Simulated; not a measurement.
# La3InN (antiperovskite): a single-point run

Aim: a sound single-point run of La3InN (antiperovskite). The structure is shown as the input types it.

Program: an electronic-structure code. Level of theory: DFT PBE, scalar-relativistic, plane waves, PAW. These are calculated values, not measurements.

2 further runs of the same task are left out: 2 that didn't finish.

### Step 1. The structure to begin with

The structure is cubic, space group Pm-3m (No. 221). The conventional cell has a = 5.142 Å, b = 5.142 Å, c = 5.142 Å, α = 90.00°, β = 90.00°, γ = 90.00°. Around La (site symmetry 4/mmm) lie 2 N at 2.57 Å. In (site symmetry m-3m) is surrounded by 12 La at 3.64 Å. N (site symmetry m-3m) has 6 La at 2.57 Å as nearest neighbours.

Structure file:

```cif
data_structure
_symmetry_space_group_name_H-M 'P 1'
_symmetry_Int_Tables_number 1
_cell_length_a 5.1420
_cell_length_b 5.1420
_cell_length_c 5.1420
_cell_angle_alpha 90.000
_cell_angle_beta 90.000
_cell_angle_gamma 90.000
_cell_volume 135.95
loop_
_atom_site_label
_atom_site_type_symbol
_atom_site_fract_x
_atom_site_fract_y
_atom_site_fract_z
_atom_site_occupancy
La1 La 0.00000 0.50000 0.50000 1
La2 La 0.50000 0.00000 0.50000 1
La3 La 0.50000 0.50000 0.00000 1
In1 In 0.00000 0.00000 0.00000 1
N1 N 0.50000 0.50000 0.50000 1
```

### Step 2. The run

File input.yaml:

```yaml
crystal:
  lattice:
    - [5.141968933, 0.0, 0.0]
    - [0.0, 5.141968933, 0.0]
    - [0.0, 0.0, 5.141968933]
  atoms:
    - { symbol: La, position: [0.0, 0.5, 0.5] }
    - { symbol: La, position: [0.5, 0.0, 0.5] }
    - { symbol: La, position: [0.5, 0.5, 0.0] }
    - { symbol: In, position: [0.0, 0.0, 0.0] }
    - { symbol: "N", position: [0.5, 0.5, 0.5] }
basis:
  ecutwfc: 420
  ecutrho_ratio: 4
kpoints:
  mp_grid: { grid: [6, 6, 6] }
hamiltonian:
  xc: pbe
scf:
  occupations: { method: gaussian, width: 0.05 }
  max_iter: 2
output:
  forces: true
  stress: true
```

Started as:

```sh
dft run input.yaml --threads 4 --pin off --max-ram 8192MiB --backend cpu --events-out ev --progress --plain --runs-dir out
```

The program printed:

```text
Warning: RAYON_NUM_THREADS=4 ignored (pool sized by the plan → 4); use --threads N
Engine: dft, x86_64-unknown-linux-gnu
Pseudopotentials: kind: paw
Pseudopotential: La, paw, valence charge 11, recommended cutoff 420 eV (normal), La.paw
Pseudopotential: In, paw, valence charge 13, recommended cutoff 420 eV (normal), In.paw
Pseudopotential: N, paw, valence charge 5, recommended cutoff 420 eV (normal), N.paw
Functional definition: PBE
  parameter kappa = 0.804
  parameter beta = 0.06672455060314922
  exchange = pbe_x(kappa = kappa, mu = beta*pi^2/3)
  correlation = pbe_c(beta = beta)
Crystal: 5 atoms, lattice volume = 135.953 Å³
Basis set: ecut = 420 eV, 2601 PW (Γ), exchange–correlation on 72×72×72 points (8 copies of the dense FFT grid, shifted against one another)
Bands: 31, of which v1, the nominal top of the filled ones, is band 26 counted from 1 (25 counted from 0)
Symmetry: 48 space group operations
Space group: Pm-3m (ITA 221), of the structure as read, at distance tolerance 5.1e-5 Å
k-points: 20 of 216
Non-local potential: La, projectors of the file, l = 0: 3, l = 1: 2, l = 2: 2, l = 3: 3
Non-local potential: In, projectors of the file, l = 0: 2, l = 1: 2, l = 2: 2, l = 3: 2
Non-local potential: N, projectors of the file, l = 0: 2, l = 1: 2, l = 2: 1
PAW form: soft (Blöchl's): semilocal exchange-correlation on the pseudo side does not see the compensation charge
PAW one-centre angular grid: La, 590 points (default); XC on 64 Gauss nodes
PAW one-centre angular grid: In, 590 points (default); XC on 64 Gauss nodes
PAW one-centre angular grid: N, 110 points (default); XC on 64 Gauss nodes
Initial density: superposition of atomic densities (neutral atoms: chi_scale 0, normalization atom), corrected by the library's trained network
Initial wavefunctions: pseudopotential atomic-orbital guess
Functional: x = pbe(κ = 0.804, μ = 0.2195149727645171), c = pbe(β = 0.06672455060314922)
SCF iter   1: F=—  HF=-24736.466350 eV  |F-HF|=—  |Δ(HF+E_count)|=         —  Δρ=2.52e-3  dr2=1.90e-2  ethr=1.77e-3  ⟨swp⟩=1.0  Hψ=3540  notcnv=0
preconditioner: auto → Resta (q_TF=auto, 2.317 Å⁻¹)  ε∞=4.2  [insulator: Δε(μ)=0.081 eV  Ē_g=12.028 eV  σ=0.050 eV  W_gap=0.69  n_scr=26 (ndim 8)  ℏωp=21.4 eV  f_vac=0.000  D(μ)=4.91/eV (n_scr^D=32)  ε∞_Penn≈4.2]
SCF iter   2: F=—  HF=-24736.464722 eV  |F-HF|=—  |Δ(HF+E_count)|=   1.63e-3  Δρ=1.41e-3  dr2=3.50e-3  ethr=3.72e-5  ⟨swp⟩=1.8  Hψ=1930  notcnv=0
Error: did not converge after 2 iterations: dr2 = 3.50e-3 (threshold 1.36e-7), under the density mixer `msr1`, which `scf.mixing.algorithm: auto` chose by the deck's other keys (type `scf.mixing.algorithm: msr1` to keep it); raise `scf.max_iter`, which need not help a stalled SCF, or adjust the mixing (`scf.mixing`) or, under a smearing, its width (`scf.occupations.width`, in either direction: another width is another result); this SCF holds its density and magnetisation to the symmetry operations that it keeps, and cannot end on a state that breaks one of them: if the state sought breaks one, re-run with `crystal.symmetry.detect: false`, without `crystal.symmetry.time_reversal: true`, on a non-collinear deck whose state breaks time reversal, with `crystal.symmetry.time_reversal: false` beside it (there exact exchange or a DFT+U term alone can polarise the run; a magnetic state wants starting moments), where the deck allows it (that run may end on another state, and need not converge either); this run sums exchange and correlation on more points than the dense box has (`basis.xc_grid`), where a deck that converges on the dense box may not converge: try another level (where the key is left out runs that use forces, runs that use the stress, dielectric runs by a finite field, finite-displacement phonons, runs of phonons.displacement_patterns under a GGA or a meta-GGA, phonons by method: dfpt, dielectric runs by the response, runs on support functions, runs on PAW files under a meta-GGA or a hybrid on one, runs at kind: all_electron or under a hybrid on a GGA, runs under a text's formulas of a gradient, and runs on PAW files that evaluate rPW86 or Becke's exchange or LYP's correlation can take a finer level, which can go by the root key accuracy; a number is taken as typed), or, where it is served, `1`, the dense box, on which forces and the stress change with where the atoms sit on the grid; a lower level also moves a field's Born charges, by the response (dielectric, § Limitations, in the input reference) or by a finite field; under a meta-GGA, try another mixer (`scf.mixing.algorithm: anderson` or `broyden`); mind that the stability of the state on which such a run converges can go unchecked at the default of `scf.lower_state_search`; see `basis.xc_grid`, Limitations — the other mixer that `auto` picks from is left to try (`scf.mixing.algorithm: broyden`); it can need more iterations, either can converge an SCF that the other leaves open, and the two can end on different states; the input reference at `scf.mixing.algorithm` says more, and from which start to try it
```

Run time: 1.1 s. Hardware: 4 threads of Intel Xeon Platinum 8259CL at 2.50GHz (Skylake/Cascade Lake), shared host; peak memory 0.53 GiB.

### Step 3. Diagnosis

After 2 cycles the loop was ended unconverged. The density residual dr2 fell from 0.019 to 0.0035 eV (threshold 1.4e-7) and was still falling. Nothing that it prints is a result.

The suspect setting: scf.max_iter is 2. The limit on iterations ended the loop before it was done.

Remedy: delete scf.max_iter (the default then holds).

### Step 4. Second try

Other changes include output requests.

Edit input.yaml of step 2 so:

```diff
@@ -20,3 +20,2 @@
   occupations: { method: gaussian, width: 0.05 }
-  max_iter: 2
 output:
@@ -24 +23,2 @@
   stress: true
+  eigenvalues: true
```

Started as:

```sh
dft run input.yaml --threads 4 --pin off --max-ram 8192MiB --backend cpu --events-out ev --progress --plain --runs-dir out
```

From the output:

```text
[...]
Basis set: ecut = 420 eV, 2601 PW (Γ), exchange–correlation on 72×72×72 points (8 copies of the dense FFT grid, shifted against one another)
[...]
k-points: 20 of 216
[...]
SCF iter   1: F=—  HF=-24736.470432 eV  |F-HF|=—  |Δ(HF+E_count)|=         —  Δρ=2.53e-3  dr2=1.91e-2  ethr=1.77e-3  ⟨swp⟩=5.4  Hψ=2840  notcnv=0
preconditioner: auto → Resta (q_TF=auto, 2.317 Å⁻¹)  ε∞=4.2  [insulator: Δε(μ)=0.080 eV  Ē_g=12.028 eV  σ=0.050 eV  W_gap=0.69  n_scr=26 (ndim 8)  ℏωp=21.4 eV  f_vac=0.000  D(μ)=4.92/eV (n_scr^D=32)  ε∞_Penn≈4.2]
SCF iter   2: F=—  HF=-24736.464574 eV  |F-HF|=—  |Δ(HF+E_count)|=   5.86e-3  Δρ=1.42e-3  dr2=3.46e-3  ethr=3.75e-5  ⟨swp⟩=2.5  Hψ=1303  notcnv=0  defer=16
[...]
SCF iter   7: F=—  HF=-24736.464914 eV  |F-HF|=—  |Δ(HF+E_count)|=   2.77e-7  Δρ=8.38e-6  dr2=1.14e-7  ethr=8.11e-9  ⟨swp⟩=2.0  Hψ=727  notcnv=0  defer=16
SCF iter   8: F=-24736.464914 eV  HF=-24736.464914 eV  |F-HF|=6.18e-11  |Δ(HF+E_count)|=   1.13e-8  Δρ=8.62e-7  dr2=8.86e-10  ethr=1.96e-10  ⟨swp⟩=10.2  Hψ=2716  notcnv=0
[...]
SCF converged after 8 iterations
Free energy (F): -24736.464914 eV
[...]
E sigma→0 (E₀):  -24736.461231 eV
[...]
Fermi energy:    11.430658 eV
[...]
  P = ⅓ Tr σ = 0.0002 GPa (0.002 kbar)
[...]
```

It took 1.9 s on 4 threads of Intel Xeon Platinum 8259CL at 2.50GHz (Skylake/Cascade Lake), shared host; peak memory 0.55 GiB.

Residuals of both tries. The quantity is the density residual dr2, in eV.

```csv
cycle,first try,second try
1,0.019,0.0191
2,0.0035,0.00346
3,-,4.5e-4
4,-,1.3e-4
5,-,4.1e-5
6,-,4.1e-6
7,-,1.1e-7
8,-,8.9e-10
```

### Step 5. Outcome

```
                           quantity                        value
                          first try  not converged, 2 SCF cycles
                              cause  too low a cap on iterations
                         second try      converged, 8 SCF cycles
energy (zero set by the potentials)               -24736.4649 eV
                           pressure                     0.00 GPa
                    gap on the mesh    none (metal on this mesh)
                      largest force                   0.000 eV/Å
```

The mended input goes through in 8 SCF cycles.
